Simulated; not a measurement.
# Competing defect configurations in cubic perovskite KZnF3, charge −1

Calculated with an electronic-structure code (density functional theory, PAW, plane waves); no spin–orbit coupling unless a column names it. Supercell K7CdZn8F23, charge −1, a = 8.105 Å, b = 8.105 Å, c = 8.105 Å, α = 90.00°, β = 90.00°, γ = 90.00°, the single k point (¼, ¼, ¼). All starts hold the same atoms, so total energies compare directly. Each was relaxed with PBEsol in a fixed cell; other functionals are single points on PBEsol atoms.

Starts (places in fractions of the cell):
- start 1: Cd started on a K site and a F vacancy, 4.96 Å apart at the start at (0.500, 0.500, 0.500; 0.250, 0.250, 0.000)
- start 2: Cd started on a K site and a F vacancy, 2.87 Å apart at the start at (0.500, 0.500, 0.500; 0.250, 0.250, 0.500)

Which start is likely to end lowest, and by about how much?

PBEsol: start 2, by 0.53 eV over the next; HSE06: start 2, by 0.62 eV over the next.

| start | PBEsol energy above the lowest (eV) | HSE06 energy above the lowest (eV) | moment (μB, PBEsol) | nearest atoms at the end (Å) |
| --- | --- | --- | --- | --- |
| start 1 | 0.53 | 0.62 | 1.0 | F 2.98, F 3.01, F 3.01, F 3.02 |
| start 2 | 0.00 | 0.00 | 1.0 | Zn 2.74, F 2.83, F 2.83, F 2.91 |

The functionals agree on the lowest. By HSE06 the Boltzmann weight of the second against the lowest is about 0.0007 at 1000 K, before site counts and vibrations. By HSE06, against the pair started farthest apart (start 1), the nearest (start 2) lies 0.62 eV lower; the far pair isn't yet free of its partner and images.

Nearest atoms count from the first placed atom, else from the first vacant site. Each end is a point of small forces, not tested as a minimum, and a lower structure may exist that no start reached. The ideal cubic host may itself distort, and open points of one kind can be equal by symmetry.

Wall-clock times with 39 atoms in the input: PBEsol relaxation (2 runs), 20 to 40 s each; HSE06 single point (2 runs), 2 to 4.4 min each. They ran on 8 threads of Arm Neoverse V1 or Intel Xeon 6975P-C. Launch command: `dft run in.yaml --threads 8 --pin off --max-ram 13300MiB --runs-dir r --events-out ev --progress --plain`. This isn't a like-for-like benchmark. The machines were shared, so the times are rough. The program was a development build.
